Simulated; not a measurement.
Input deck for the program, then the block of the output on the nuclei.

The cell is a diffraction structure from the COD, relaxed with PBE at fixed cell and then changed (volume scaled by 1.06, ions relaxed).

```yaml
crystal:
  lattice:
    - [5.6862787494, 0.0, 0.0]
    - [0.0, 4.9946753719, 0.0]
    - [-2.9467309518, 0.0, 4.9672042144]
  atoms:
    - { symbol: W, position: [0.2304166797, 0.9933542116, 0.0144177776], spin: 2.0 }
    - { symbol: W, position: [0.7695833203, 0.4933542116, 0.4855822224], spin: 2.0 }
    - { symbol: W, position: [0.7695833203, 0.0066457884, 0.9855822224], spin: 2.0 }
    - { symbol: W, position: [0.2304166797, 0.5066457884, 0.5144177776], spin: 2.0 }
    - { symbol: O, position: [0.1134801971, 0.2199921289, 0.2350891357] }
    - { symbol: O, position: [0.8865198029, 0.7199921289, 0.2649108643] }
    - { symbol: O, position: [0.8865198029, 0.7800078711, 0.7649108643] }
    - { symbol: O, position: [0.1134801971, 0.2800078711, 0.7350891357] }
    - { symbol: O, position: [0.3906271901, 0.6983192212, 0.2974874181] }
    - { symbol: O, position: [0.6093728099, 0.1983192212, 0.2025125819] }
    - { symbol: O, position: [0.6093728099, 0.3016807788, 0.7025125819] }
    - { symbol: O, position: [0.3906271901, 0.8016807788, 0.7974874181] }
magnetization:
  spin_polarized: true
kpoints:
  mp_grid: { grid: [8, 8, 8] }
scf:
  occupations: { method: fermi_dirac, width: 0.05 }
hamiltonian:
  xc: pbe
  pseudopotentials: { kind: paw }
output:
  forces: true
  stress: true
  populations: true
  efg: { quadrupole_moments_barn: { O: -0.02558 }, contact_densities: true }
relax:
  f_tol: 0.02
  max_steps: 60
```

```sh
dft run input.yaml --threads 4 --pin off --max-ram 8192MiB --backend cpu --events-out ev --progress --plain --runs-dir out
```

The run relaxes the ions first, and the block belongs to the relaxed positions.

Of the output, the block on the nuclei alone is shown; the set-up, the SCF iterations, energies, forces and stress are cut. One atom of each set with nearly equal values is shown.

```
--- PAW observables at the nuclei: V_zz in 10²¹ V/m², potentials from the cell's mean, atoms counted from 1 ---
  atom   1  W  V_zz =   -11.119383   η = 0.0588   by run symmetry: allowed
            electrostatic potential = -14807.116617 V   contact ρ = 8821987.017488 e/Å³   contact ρ_s (e/Å³): all electrons -0.000016, valence -0.000000
  atom   5  O  V_zz =    +3.887098   η = 0.6165   by run symmetry: allowed   C_q = -2.4043 MHz
            electrostatic potential = -628.454477 V   contact ρ = 2156.793899 e/Å³   contact ρ_s (e/Å³): all electrons -0.000000, valence -0.000000
  atom   9  O  V_zz =    -3.412340   η = 0.7299   by run symmetry: allowed   C_q = +2.1106 MHz
            electrostatic potential = -628.872214 V   contact ρ = 2156.657055 e/Å³   contact ρ_s (e/Å³): all electrons +0.000001, valence +0.000002
```

The relaxation (4 steps) took 2.6 min of wall time (10 min of CPU time) and 2.7 GiB at its peak, on 4 threads of Arm Neoverse V2 (aarch64; 8 cores open to the job, memory cap 8.0 GiB, no GPU), a shared host with a load of 0.4 a core.

With no gap above 0.1 eV, as in a metal, the gradients can converge slowly in k. Without spin–orbit coupling the gradients at and beside W can be off by some per cent, at some sites by more. At this changed cell the PBE pressure is -9 GPa. The start moments die out, and the run ends without spin.
